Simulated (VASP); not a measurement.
# CeO (R-3m) in VASP: notebook

One crystal, CeO, is run at these levels: PBE; tasks: single point.

All numbers are computed with VASP 6.6.1; they aren't measurements. Logs are shortened: lines on timing, memory, paths and dates and some standing lists are left out, and cuts for length are marked.

## 1. Starting point

It takes space group R-3m (No. 166, trigonal). Conventional cell: a = 2.464 Å, b = 2.464 Å, c = 11.791 Å, α = 90.00°, β = 90.00°, γ = 120.00°. Ce (site symmetry -3m) has 6 O at 2.43 Å and 6 Ce at 2.46 Å as nearest neighbours. Around O (site symmetry -3m) lie 6 Ce at 2.43 Å and 6 O at 2.46 Å.

The cell comes from a database or a generator and needn't be the stable form of this composition.

## 2. Single point, PBE, collinear spin, zero start

Contents of INCAR:

```
PREC = Accurate
ENCUT = 520
EDIFF = 1E-7
ISMEAR = 0
SIGMA = 0.05
LREAL = F
LASPH = T
NELM = 120
ALGO = Fast
ISIF = 2
LWAVE = F
LCHARG = T
ISPIN = 2
MAGMOM = 0 0
LORBIT = 11
LMAXMIX = 6
GGA = PE
LELF = T
LVHAR = T
```

Contents of KPOINTS:

```
Automatic mesh
0
Gamma
  9 9 9
```

Contents of POSCAR:

```
CeO
1.0
    1.2318552300      0.7112119500      3.9303922000
   -1.2318552300      0.7112119500      3.9303922000
    0.0000000000     -1.4224239000      3.9303922000
Ce O
1 1
Direct
    0.5000000000      0.5000000000      0.5000000000
    0.0000000000      0.0000000000      0.0000000000
```

Potentials or basis: VASP PAW PBE potentials, release 64 (Ce, O).

The run is started by

```
$ cat potpaw_PBE.64/Ce/POTCAR potpaw_PBE.64/O/POTCAR > POTCAR
$ mpirun -np 1 vasp_std > vasp.out
```

OUTCAR:

```text
PREC = Accurate
   ENCUT = 520
   EDIFF = 1E-7
   ISMEAR = 0
   LREAL = F
   LASPH = T
   NELM = 120
   ISIF = 2
   ISPIN = 2
   LORBIT = 11
   GGA = PE

 ion  position               nearest neighbor table
   1  0.500  0.500  0.500-   2 2.43   2 2.43   2 2.43   2 2.43   2 2.43   2 2.43
   2  0.000  0.000  0.000-   1 2.43   1 2.43   1 2.43   1 2.43   1 2.43   1 2.43

  LATTYP: Found a trigonal (rhomboedric) cell.
 ALAT       =     4.1798651403
 COS(alpha) =     0.8262900079

  Lattice vectors:

 A1 = (   1.2318552300,   0.7112119500,   3.9303922000)
 A2 = (  -1.2318552300,   0.7112119500,   3.9303922000)
 A3 = (   0.0000000000,  -1.4224239000,   3.9303922000)

Analysis of symmetry for initial positions (statically):
=====================================================================
 Subroutine PRICEL returns:
 Original cell was already a primitive cell.

 Routine SETGRP: Setting up the symmetry group for a
 trigonal (rhombohedral) supercell.

 Subroutine GETGRP returns: Found 12 space group operations
 (whereof 12 operations were pure point group operations)
 out of a pool of 12 trial point group operations.

The static configuration has the point symmetry D_3d.

Analysis of symmetry for dynamics (positions and initial velocities):
=====================================================================
 Subroutine PRICEL returns:
 Original cell was already a primitive cell.

 Routine SETGRP: Setting up the symmetry group for a
 trigonal (rhombohedral) supercell.

 Subroutine GETGRP returns: Found 12 space group operations
 (whereof 12 operations were pure point group operations)
 out of a pool of 12 trial point group operations.

The dynamic configuration has the point symmetry D_3d.

Analysis of structural, dynamic, and magnetic symmetry:
=====================================================================
 Subroutine PRICEL returns:
 Original cell was already a primitive cell.

 Routine SETGRP: Setting up the symmetry group for a
 trigonal (rhombohedral) supercell.

 Subroutine GETGRP returns: Found 12 space group operations
 (whereof 12 operations were pure point group operations)
 out of a pool of 12 trial point group operations.

The overall configuration has the point symmetry D_3d.

 Subroutine INISYM returns: Found 12 space group operations
 (whereof 12 operations are pure point group operations),
 and found     1 'primitive' translations

----------------------------------------------------------------------------------------

                                     Primitive cell

  volume of cell :      20.6607

  direct lattice vectors                    reciprocal lattice vectors
     1.231855230  0.711211950  3.930392200     0.405891851  0.234341769  0.084809178
    -1.231855230  0.711211950  3.930392200    -0.405891851  0.234341769  0.084809178
     0.000000000 -1.422423900  3.930392200     0.000000000 -0.468683538  0.084809178

  length of vectors
     4.179865140  4.179865140  4.179865141     0.476294926  0.476294926  0.476294925

  position of ions in fractional coordinates (direct lattice)
     0.500000000  0.500000000  0.500000000
     0.000000000  0.000000000  0.000000000

  ion indices of the primitive-cell ions
   primitive index   ion index
                 1           1
                 2           2

----------------------------------------------------------------------------------------

 KPOINTS: Automatic mesh

Automatic generation of k-mesh.
 Grid dimensions read from file:
 generate k-points for:    9    9    9

 Generating k-lattice:

  Cartesian coordinates                     Fractional coordinates (reciprocal lattice)
     0.045099095  0.026037974  0.009423242     0.111111111  0.000000000  0.000000000
    -0.045099095  0.026037974  0.009423242     0.000000000  0.111111111  0.000000000
     0.000000000 -0.052075949  0.009423242     0.000000000  0.000000000  0.111111111

  Length of vectors
     0.052921658  0.052921658  0.052921658

  Shift w.r.t. Gamma in fractional coordinates (k-lattice)
[... 43 lines left out ...]
   PREC   = accura    normal or accurate (medium, high low for compatibility)
   ISTART =      0    job   : 0-new  1-cont  2-samecut
   ICHARG =      2    charge: 1-file 2-atom 10-const
   ISPIN  =      2    spin polarized calculation?
   LNONCOLLINEAR =      F non collinear calculations
   LSORBIT =      F    spin-orbit coupling
   LASPH  =      T    aspherical Exc in radial PAW
   ENCUT  =  520.0 eV  38.22 Ry    6.18 a.u.   7.77  7.77  7.77*2*pi/ulx,y,z
   NELM   =    120;   NELMIN=  2; NELMDL= -5     # of ELM steps
   EDIFF  = 0.1E-06   stopping-criterion for ELM
   LREAL  =      F    real-space projection
   EDIFFG = 0.1E-05   stopping-criterion for IOM
   NSW    =      0    number of steps for IOM
   IBRION =     -1    ionic relax: 0-MD 1-quasi-New 2-CG
   NFREE  =      0    steps in history (QN), initial steepest desc. (CG)
   ISIF   =      2    stress and relaxation
   ISYM   =      2    0-nonsym 1-usesym 2-fastsym
   POTIM  = 0.5000    time-step for ionic-motion
   TEBEG  =    0.0;   TEEND  =   0.0 temperature during run
   PSTRESS=    0.0 pullay stress
   NELECT =      18.0000    total number of electrons
   NUPDOWN=      -1.0000    fix difference up-down
   EMIN   =  10.00;   EMAX   =-10.00  energy-range for DOS
   EFERMI =   0.00;   METHOD = LEGACY
   ISMEAR =     0;   SIGMA  =   0.05  broadening in eV -4-tet -1-fermi 0-gaus
   EFERMI_NEDOS =   21; number of points for ismear=-14 and -15
   IALGO  =     68    algorithm
   IMIX   =      4    mixing-type and parameters
     AMIX     =   0.40;   BMIX     =  1.00
     AMIX_MAG =   1.60;   BMIX_MAG =  1.00
  volume/ion in A,a.u.               =      10.33        69.71
  Fermi-wavevector in a.u.,A,eV,Ry     =   1.563569  2.954717 33.262815  2.444748
  Thomas-Fermi vector in A             =   2.666321
   LORBIT       =     11    0 simple, 1 ext, 2 COOP (PROOUT), +10 PAW based schemes
   GGA     = PE    functional components
   LHFCALC =     F    Hartree Fock is set to
   AEXX    =    0.0000 exact exchange contribution
   IVDW    =     0    specifies the selected vdW correction
   LEPSILON=     F    determine dielectric tensor
   LRPA    =     F    only Hartree local field effects (RPA)
 spin polarized calculation
 RMM-DIIS sequential band-by-band and
 Gauss-broadening in eV      SIGMA  =   0.05
  energy-cutoff  :      520.00
  volume of cell :       20.66
 maximum number of plane-waves:       573
   NGX = 15   NGY = 15   NGZ = 15

 number of electron      17.9999999 magnetization       0.0000033

 number of electron      17.9999999 magnetization      -0.0000101

 Free energy of the ion-electron system (eV)
  ---------------------------------------------------
  ext. energy  EPLUGINS =         0.00000000
  ---------------------------------------------------
  free energy    TOTEN  =        -9.80777275 eV

  energy without entropy =       -9.80439895  energy(sigma->0) =       -9.80608585

 E-fermi :  13.7497     XC(G=0): -14.0691

 val. band max:       13.7418687432   @ k =  -0.2222   0.3333   0.2222
 cond. band min:      13.7713865493   @ k =  -0.2222  -0.4444   0.1111
 fundamental gap:      0.0295178061
 Fermi energy:        13.7497147438

 spin component 1

 k-point     1 :       0.0000    0.0000    0.0000
  band No.  band energies     occupation
      1     -24.3766      1.00000
      2      -6.2641      1.00000
      3      -5.7745      1.00000
      4       3.4571      1.00000
      5       3.4571      1.00000
      6      11.0091      1.00000
      7      12.5782      1.00000
      8      12.9961      1.00000
      9      12.9961      1.00000
     10      14.2095      0.00000
     11      15.3150      0.00000
     12      15.3150      0.00000
     13      15.5834      0.00000
[... 356 lines left out ...]
      2     -10.2278      1.00000
      3      -4.5433      1.00000
      4      -2.6581      1.00000
      5      -0.6429      1.00000
      6       8.3776      1.00000
      7      10.2864      1.00000
      8      10.5158      1.00000
      9      12.2402      1.00000
     10      13.2331      1.00000
     11      13.9449      0.00000
     12      15.0283      0.00000
     13      16.2497      0.00000

 [... further k-points ...]

 spin component 2

 k-point     1 :       0.0000    0.0000    0.0000
  band No.  band energies     occupation
      1     -24.3766      1.00000
      2      -6.2641      1.00000
      3      -5.7745      1.00000
      4       3.4571      1.00000
      5       3.4571      1.00000
      6      11.0091      1.00000
      7      12.5782      1.00000
      8      12.9961      1.00000
      9      12.9961      1.00000
     10      14.2095      0.00000
     11      15.3150      0.00000
     12      15.3150      0.00000
     13      15.5833      0.00000
[... 356 lines left out ...]
      2     -10.2279      1.00000
      3      -4.5433      1.00000
      4      -2.6581      1.00000
      5      -0.6429      1.00000
      6       8.3776      1.00000
      7      10.2864      1.00000
      8      10.5158      1.00000
      9      12.2402      1.00000
     10      13.2331      1.00000
     11      13.9449      0.00000
     12      15.0283      0.00000
     13      16.2363      0.00000

 [... further k-points ...]

------------------------ aborting loop because EDIFF is reached ----------------------------------------

  FORCE on cell =-STRESS in cart. coord.  units (eV):
  Direction    XX          YY          ZZ          XY          YZ          ZX
  --------------------------------------------------------------------------------------
  -------------------------------------------------------------------------------------
  Total       27.0539773     27.0539774     -4.4744508      0.0000000     -0.0000000     -0.0000000
  in kB     2097.9534440   2097.9534520   -346.9800166      0.0000000     -0.0000000     -0.0000000
  external PRESSURE =    1282.9756265 kB  Pullay stress =       0.0000000 kB

 VOLUME and BASIS-vectors are now :
 -----------------------------------------------------------------------------
  energy-cutoff  :      520.00
  volume of cell :       20.66
      direct lattice vectors                 reciprocal lattice vectors
     1.231855230  0.711211950  3.930392200     0.405891851  0.234341769  0.084809178
    -1.231855230  0.711211950  3.930392200    -0.405891851  0.234341769  0.084809178
     0.000000000 -1.422423900  3.930392200     0.000000000 -0.468683538  0.084809178

 POSITION                                       TOTAL-FORCE (eV/Angst)
 -----------------------------------------------------------------------------------
      0.00000      0.00000      5.89559         0.000000      0.000000     -0.000000
      0.00000      0.00000      0.00000        -0.000000      0.000000      0.000000
 -----------------------------------------------------------------------------------
    total drift:                               -0.000000     -0.000000      0.000000

  FREE ENERGIE OF THE ION-ELECTRON SYSTEM (eV)
  ---------------------------------------------------
  free  energy   TOTEN  =        -9.8077727482 eV

  energy  without entropy=       -9.8043989513  energy(sigma->0) =       -9.80608585

 total charge

# of ion       s       p       d       f       tot
--------------------------------------------------
    1        2.089   5.680   2.134   1.715  11.616
    2        1.589   3.415   0.000   0.000   5.005
--------------------------------------------------
tot          3.678   9.095   2.134   1.715  16.621

 magnetization (x)

# of ion       s       p       d       f       tot
--------------------------------------------------
    1       -0.000   0.000  -0.000  -0.000  -0.000
    2       -0.000  -0.000   0.000   0.000  -0.000
--------------------------------------------------
tot         -0.000   0.000  -0.000  -0.000  -0.000
```

Wall time 4.2 min (1 thread of Intel Xeon Platinum 8559C (Emerald Rapids), shared host); peak memory 0.27 GiB.

Results:

```
Free energy                                           : -9.8078 eV
Pressure                                              : 128.3 GPa
Band gap on the k mesh                                : none (metal or under the smearing width)
Net moment                                            : 0.00 μB per cell
Valence electrons inside the program's atomic spheres : Ce 11.62; O 5.00
```

Stress tensor (GPa, compression positive):
```
209.80   0.00   0.00
  0.00 209.80   0.00
  0.00   0.00 -34.70
```

Caveat: the magnetic or orbital state may not be the lowest; the pressure on the cell as given is tens of GPa; spin-orbit coupling is left out, which moves the levels of the heavy elements; without U or exact exchange the f levels are misplaced, which can close gaps and shift moments and volumes. With open d or f shells a metallic result of PBE can be an artefact of self-interaction; +U or a hybrid may open a gap.

## 3. Single point, PBE, collinear spin, random start

Contents of INCAR:

```
SYSTEM = CeO
PREC = Accurate
ENCUT = 520
EDIFF = 1E-6
ISMEAR = 0
SIGMA = 0.05
LREAL = .FALSE.
LASPH = .TRUE.
NELM = 120
ALGO = Normal
ISIF = 2
LWAVE = .FALSE.
LCHARG = .TRUE.
ISPIN = 2
MAGMOM = -0.43 0
LORBIT = 11
LMAXMIX = 6
GGA = PE
LELF = .TRUE.
LVHAR = .TRUE.
NBANDS = 20
```

Contents of KPOINTS:

```
Automatic mesh
0
G
  9 9 9
  0 0 0
```

POSCAR is that of step 2.

Potentials or basis: VASP PAW PBE potentials, release 64 (Ce, O).

The run is started by

```
$ cat potpaw_PBE.64/Ce/POTCAR potpaw_PBE.64/O/POTCAR > POTCAR
$ mpirun -np 1 vasp_std > vasp.out
```

It took 77 s on 1 thread of Intel Xeon Platinum 8559C (Emerald Rapids), shared host; peak memory 0.26 GiB.

It converged, with:

* Free energy: -9.8078 eV
* Pressure: 128.4 GPa
* Band gap on the k mesh: none (metal or under the smearing width)
* Net moment: 0.00 μB per cell
* Valence electrons inside the program's atomic spheres: Ce 11.62; O 5.00

Stress tensor (GPa, compression positive):
```
209.83   0.00   0.00
  0.00 209.83   0.00
  0.00   0.00 -34.54
```

Levels at points of the mesh, in eV from the Fermi level:
Spin up:
```csv
k point,band 5,band 6,band 7,band 8,band 9,band 10,band 11,band 12,band 13,band 14
"(0.00, 0.00, 0.00)",-10.29,-2.74,-1.17,-0.75,-0.75,0.46,1.57,1.57,1.83,2.62
```
Spin down:
```tsv
k point	band 5	band 6	band 7	band 8	band 9	band 10	band 11	band 12	band 13	band 14
(0.00, 0.00, 0.00)	-10.29	-2.74	-1.17	-0.75	-0.75	0.46	1.56	1.56	1.83	2.62
```

Caveat: the magnetic or orbital state may not be the lowest; the pressure on the cell as given is tens of GPa; spin-orbit coupling is left out, which moves the levels of the heavy elements; without U or exact exchange the f levels are misplaced, which can close gaps and shift moments and volumes. With open d or f shells a metallic result of PBE can be an artefact of self-interaction; +U or a hybrid may open a gap.
